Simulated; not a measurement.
The calculation used DFT PBE, scalar-relativistic, plane waves, PAW. All cells share a 420 eV cutoff and Γ-centred k meshes spaced at most about 0.3 Å⁻¹ (2π included). No spin polarisation.

Temperature and zero-point effects are left out.

Two relaxed structures of Be₃Te₂Se:

A.

```yaml
crystal:
  lattice:
    - [3.89946, 0.00000, 0.00000]
    - [-1.94973, 3.37703, 0.00000]
    - [0.00000, 0.00000, 9.53594]
  atoms:
    - { symbol: Be, position: [0.33333, 0.66667, 0.58304] }
    - { symbol: Be, position: [0.00000, 0.00000, 0.23562] }
    - { symbol: Be, position: [0.66667, 0.33333, 0.93048] }
    - { symbol: Te, position: [0.33333, 0.66667, 0.32701] }
    - { symbol: Te, position: [0.66667, 0.33333, 0.67311] }
    - { symbol: Se, position: [0.00000, 0.00000, 0.00075] }
```

B.

```yaml
crystal:
  lattice:
    - [-1.94913, 1.94913, 8.24200]
    - [1.94913, -1.94913, 8.24200]
    - [1.94913, 1.94913, -8.24200]
  atoms:
    - { symbol: Be, position: [0.75000, 0.25000, 0.50000] }
    - { symbol: Be, position: [0.07460, 0.57460, 0.50000] }
    - { symbol: Be, position: [0.42540, 0.92540, 0.50000] }
    - { symbol: Te, position: [0.66253, 0.66253, 0.00000] }
    - { symbol: Te, position: [0.33748, 0.33748, 0.00000] }
    - { symbol: Se, position: [0.00000, 0.00000, 0.00000] }
```

Question: Which form is favoured at zero pressure, and by what margin per atom?

Answer: B is lower, by 6 meV/atom. A has Te and Se ordered on zinc blende sites, space group P3m1 (No. 156), 20.9 Å³/atom and a gap of 1.88 eV on its mesh; B has Te and Se ordered on zinc blende sites, space group I-4m2 (No. 119), 20.9 Å³/atom and a gap of 2.04 eV. In A, Be on its first site is surrounded by 4 Te at 2.41–2.44 Å; around Te on its first site lie 4 Be at 2.41–2.44 Å; Se has 4 Be at 2.24–2.35 Å; 3 more sites not described. In B, Be on a site of symmetry -4m2 has 4 Te at 2.42 Å; Te has 4 Be at 2.42–2.43 Å; around Se lie 4 Be at 2.30 Å; 1 more site not described. Both come from invented guesses. The lowest form computed isn't among them: it has Te and Se ordered on zinc blende sites, space group Imm2 (No. 44), 20.8 Å³/atom and lies 7 meV/atom below the best shown.

Spin–orbit coupling, which can matter for Te, is left out. Kohn–Sham gaps at this level usually fall short of measured ones. The missing spin–orbit coupling can work the other way here. Cells relaxed within their symmetry can be saddle points. Some structure types and database cells were kept out of the candidates from the start, so a known form may be missing.
